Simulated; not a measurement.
input.yaml

```yaml
crystal:
  lattice:
    - [2.5263183062, 0.0, 0.0]
    - [-1.2631591531, 2.1878558312, 0.0]
    - [0.0, 0.0, 8.6712368263]
  atoms:
    - { symbol: Fe, position: [0.0, 0.0, 0.0], spin: 2.562 }
    - { symbol: Fe, position: [0.0, 0.0, 0.5], spin: 2.562 }
    - { symbol: Fe, position: [0.3333333333, 0.6666666667, 0.25], spin: 2.57 }
    - { symbol: Fe, position: [0.6666666667, 0.3333333333, 0.75], spin: 2.57 }
hamiltonian:
  xc: pbe
  pseudopotentials:
    kind: paw
    paw:
      Fe: "pseudopotentials/Fe.paw"
basis:
  ecutwfc: 420
  fft_grid_basis: typed
kpoints:
  mp_grid: { grid: [19, 19, 5], shift: [0, 0, 0] }
magnetization:
  spin_polarized: true
scf:
  occupations: { method: fermi_dirac, width: 0.05 }
```

Output

```
Engine: dft, x86_64-unknown-linux-gnu
Pseudopotentials: kind: paw
Pseudopotential: Fe, paw, valence charge 16, recommended cutoff 420 eV (normal) 
Functional definition: PBE
  parameter kappa = 0.804
  parameter beta = 0.06672455060314922
  exchange = pbe_x(kappa = kappa, mu = beta*pi^2/3)
  correlation = pbe_c(beta = beta)
Crystal: 4 atoms, lattice volume = 47.928 Å³
Basis set: ecut = 420 eV, 935 PW (Γ)
Bands: 45, of which v1, the nominal top of the filled ones, is band 32 counted from 1 (31 counted from 0)
Symmetry: 24 space group operations
Space group: P63/mmc (ITA 194), of the structure as read, at distance tolerance 3.6e-5 Å
Magnetic group: BNS 194.263 (UNI 1493), of the structure as read, at distance tolerance 3.6e-5 Å
k-points: 120 of 1805
Non-local potential: Fe, projectors of the file, l = 0: 3, l = 1: 2, l = 2: 3, l = 3: 1
PAW form: soft (Blöchl's): semilocal exchange-correlation on the pseudo side does not see the compensation charge
PAW one-centre angular grid: Fe, 590 points (default); XC on 64 Gauss nodes
Initial density: superposition of atomic densities (chi_scale 0.1, normalization cell)
Starting moments: Σ|m| = 10.264 μB on 4 of 4 sites
Initial wavefunctions: pseudopotential atomic-orbital guess
Functional: x = pbe(κ = 0.804, μ = 0.2195149727645171), c = pbe(β = 0.06672455060314922)
SCF iter   1: F=—  HF=-17922.007341 eV  |F-HF|=—  |Δ(HF+E_count)|=         —  Δρ=1.64e-1 (↑1.64e-1 ↓5.36e-2)  dr2=6.00e0  dr2_m=4.46e0  M=5.791 μB ∫|m|=5.937 μB  β_m=0.30  ethr=3.10e-3  ⟨swp⟩=5.9  Hψ=35646  notcnv=0  defer=36
Mixer restart at iter 1: flushing history
SCF iter   2: F=—  HF=-17919.470757 eV  |F-HF|=—  |Δ(HF+E_count)|=    2.54e0  Δρ=8.14e-2 (↑6.79e-2 ↓8.14e-2)  dr2=1.62e-1  dr2_m=2.41e0  M=10.386 μB ∫|m|=10.541 μB  β_m=0.26  ethr=3.10e-3  ⟨swp⟩=2.5  Hψ=18315  notcnv=0  defer=823
SCF iter   3: F=—  HF=-17919.619707 eV  |F-HF|=—  |Δ(HF+E_count)|=   1.49e-1  Δρ=6.55e-2 (↑6.55e-2 ↓5.71e-2)  dr2=4.81e-2  dr2_m=1.62e0  M=10.364 μB ∫|m|=10.539 μB  β_m=0.44  ethr=2.53e-4  ⟨swp⟩=2.0  Hψ=15275  notcnv=0  defer=824
SCF iter   4: F=—  HF=-17920.619742 eV  |F-HF|=—  |Δ(HF+E_count)|=    1.00e0  Δρ=4.32e-2 (↑4.32e-2 ↓3.68e-2)  dr2=5.66e-2  dr2_m=6.87e-1  M=10.308 μB ∫|m|=10.540 μB  β_m=0.57  ethr=7.51e-5  ⟨swp⟩=2.9  Hψ=22028  notcnv=0  defer=823
SCF iter   5: F=—  HF=-17921.117497 eV  |F-HF|=—  |Δ(HF+E_count)|=   4.98e-1  Δρ=3.21e-2 (↑3.21e-2 ↓2.10e-2)  dr2=2.45e-1  dr2_m=2.67e-1  M=10.270 μB ∫|m|=10.562 μB  β_m=0.47  ethr=7.51e-5  ⟨swp⟩=2.9  Hψ=20754  notcnv=0  defer=822
SCF iter   6: F=—  HF=-17921.180351 eV  |F-HF|=—  |Δ(HF+E_count)|=   6.29e-2  Δρ=2.37e-2 (↑2.37e-2 ↓1.45e-2)  dr2=5.68e-2  dr2_m=1.54e-1  M=10.259 μB ∫|m|=10.569 μB  β_m=0.70  ethr=7.51e-5  ⟨swp⟩=2.8  Hψ=18633  notcnv=0  defer=821
SCF iter   7: F=—  HF=-17921.242621 eV  |F-HF|=—  |Δ(HF+E_count)|=   6.23e-2  Δρ=6.52e-3 (↑5.29e-3 ↓6.52e-3)  dr2=6.17e-4  dr2_m=1.52e-2  M=10.210 μB ∫|m|=10.570 μB  β_m=0.85  ethr=7.51e-5  ⟨swp⟩=2.2  Hψ=18439  notcnv=0  defer=823
SCF iter   8: F=—  HF=-17921.242283 eV  |F-HF|=—  |Δ(HF+E_count)|=   3.38e-4  Δρ=4.07e-3 (↑2.79e-3 ↓4.07e-3)  dr2=6.20e-4  dr2_m=5.13e-3  M=10.216 μB ∫|m|=10.580 μB  β_m=0.92  ethr=9.64e-7  ⟨swp⟩=2.3  Hψ=16502  notcnv=0  defer=823
SCF iter   9: F=—  HF=-17921.241942 eV  |F-HF|=—  |Δ(HF+E_count)|=   3.41e-4  Δρ=5.25e-4 (↑5.25e-4 ↓3.40e-4)  dr2=3.74e-5  dr2_m=7.44e-5  M=10.226 μB ∫|m|=10.594 μB  β_m=0.96  ethr=9.64e-7  ⟨swp⟩=1.7  Hψ=14429  notcnv=0  defer=823
SCF iter  10: F=—  HF=-17921.241932 eV  |F-HF|=—  |Δ(HF+E_count)|=   1.01e-5  Δρ=1.18e-4 (↑1.18e-4 ↓9.12e-5)  dr2=1.62e-5  dr2_m=2.36e-7  M=10.226 μB ∫|m|=10.595 μB  β_m=0.93  ethr=5.84e-8  ⟨swp⟩=2.1  Hψ=15769  notcnv=0  defer=823
SCF iter  11: F=—  HF=-17921.241935 eV  |F-HF|=—  |Δ(HF+E_count)|=   2.88e-6  Δρ=1.93e-5 (↑1.93e-5 ↓1.34e-5)  dr2=3.24e-7  dr2_m=1.51e-8  M=10.227 μB ∫|m|=10.595 μB  β_m=0.88  ethr=2.53e-8  ⟨swp⟩=2.0  Hψ=14558  notcnv=0  defer=823
SCF iter  12: F=—  HF=-17921.241935 eV  |F-HF|=—  |Δ(HF+E_count)|=   1.28e-9  Δρ=8.77e-6 (↑8.77e-6 ↓3.83e-6)  dr2=3.93e-8  dr2_m=5.93e-9  M=10.227 μB ∫|m|=10.595 μB  β_m=0.71  ethr=5.06e-10  ⟨swp⟩=2.4  Hψ=17300  notcnv=0  defer=823
SCF iter  13: F=-17921.241935 eV  HF=-17921.241935 eV  |F-HF|=4.80e-8  |Δ(HF+E_count)|=   1.32e-8  Δρ=6.36e-6 (↑3.07e-6 ↓6.36e-6)  dr2=5.00e-8  dr2_m=1.60e-9  M=10.227 μB ∫|m|=10.595 μB  ethr=6.15e-11  ⟨swp⟩=1.2  Hψ=26657  notcnv=0
SCF 1 converged in 13 iterations: F = -17921.241935 eV  dr2 = 5.00e-8
SCF converged after 13 iterations
Magnetization: 10.2271 μB (37.1136 up, 26.8864 down)
Absolute magnetization: 10.5952 μB (∫|ρ↑−ρ↓|, with the PAW one-centre terms)
Spin contamination: 0.1596 ħ² per cell (⟨S²⟩ above its minimum at these occupations)
Per-site moments (μB) at R_I (Å): [(2.5835328081320004, 1.0421063013039575), (2.5835328081320013, 1.0421063013039575), (2.5884831500619017, 1.0421063013039575), (2.5884831500619017, 1.0421063013039575)]
Free energy (F): -17921.241935 eV
Harris-Foulkes:  -17921.241935 eV  (|F-HF|=4.80e-8)
Internal energy: -17921.204287 eV  (E = F + TS)
E sigma→0 (E₀):  -17921.223111 eV
Entropy (-TS):   -0.037648 eV (-9.412 meV/atom)
Fermi energy:    17.568501 eV
--- Per-component energies (eV) ---
  E_band       = -908.509082
  E_kinetic    = 1396.146650
  E_local      = -8536.440160  (includes V_loc(G=0)·N_el)
  E_nonlocal   = 882.370066
  E_hartree    = 3577.966423
  E_xc         = -469.042065
  E_vxc        = -603.809396  (∫ρ·V_xc dr)
  E_paw        = -5469.913855  (= ΣΔE_a)
  E_vpaw       = -1202.710314  (= ΣTr[D̂ρ^β])
  E_aug_tail   = 0.003022  (compensation charges beyond the density's cutoff)
  E_ewald      = -9302.294367
  E_smearing   = -0.037648  (= −TS)
  E_closure    = 0.000000  (closes the sum)
  Σ components = -17921.241935   (vs F -17921.241935, Δ=0.00e0)
```

Command:

```sh
dft run input.yaml --threads 1 --pin off --max-ram 3584MiB --backend cpu --events-out ev --progress --plain --runs-dir out
```

On 1 thread of Intel(R) Xeon(R) Platinum 8259CL CPU @ 2.50GHz (Skylake/Cascade Lake) (shared host) this took about 54 s of wall time and 54 s of CPU time.
